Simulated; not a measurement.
Theory: DFT PBE, scalar-relativistic, plane waves, PAW. Settings: cutoff 420 eV, Γ-centred meshes spaced at most about 0.3 Å⁻¹, and about 0.25 Å⁻¹ or finer for metals (2π included), Gaussian smearing. No spin polarisation.

Temperature and zero-point effects are left out.

Question: Order these relaxed structures of Cs2H by energy, lowest first, with the energy over the lowest of them.
1.

```xyz
6
Lattice="8.4348 0.0000 0.0000 0.0000 8.4348 0.0000 0.0000 0.0000 4.5799" Properties=species:S:1:pos:R:3 pbc="T T T"
Cs    2.6498    2.6498    0.0000
Cs    1.5676    6.8673    2.2899
Cs    5.7850    5.7850    0.0000
Cs    6.8673    1.5676    2.2899
H     0.0000    0.0000    0.0000
H     4.2174    4.2174    2.2899
```

2.

```xyz
3
Lattice="-3.7546 3.7546 5.3464 3.7546 -3.7546 5.3464 3.7546 3.7546 -5.3464" Properties=species:S:1:pos:R:3 pbc="T T T"
Cs    0.0000    0.0000    8.0598
Cs    0.0000    0.0000    2.6329
H     0.0000    0.0000    0.0000
```

Answer: 1 (0 meV/atom), 2 (211 meV/atom). Forms: cell 1 anti-rutile type, P4_2/mnm; cell 2 I4/mmm. Counting H atoms around Cs (those within 1.25 times the shortest such distance or 1.15 times the sum of covalent radii; a plus sign parts nearer from farther groups): cell 1 has Cs 2+1; cell 2 has Cs 1. Both come from invented guesses. The lowest form computed isn't among them: it has space group P6_3/mmc (No. 194), 55.2 Å³/atom and lies 7 meV/atom below the best shown.

With hydrogen, zero-point motion can shift such differences by 10 meV/atom or more. Cells relaxed within their symmetry can be saddle points. Some candidate types were left out of the draw beforehand, so a known form may be missing.
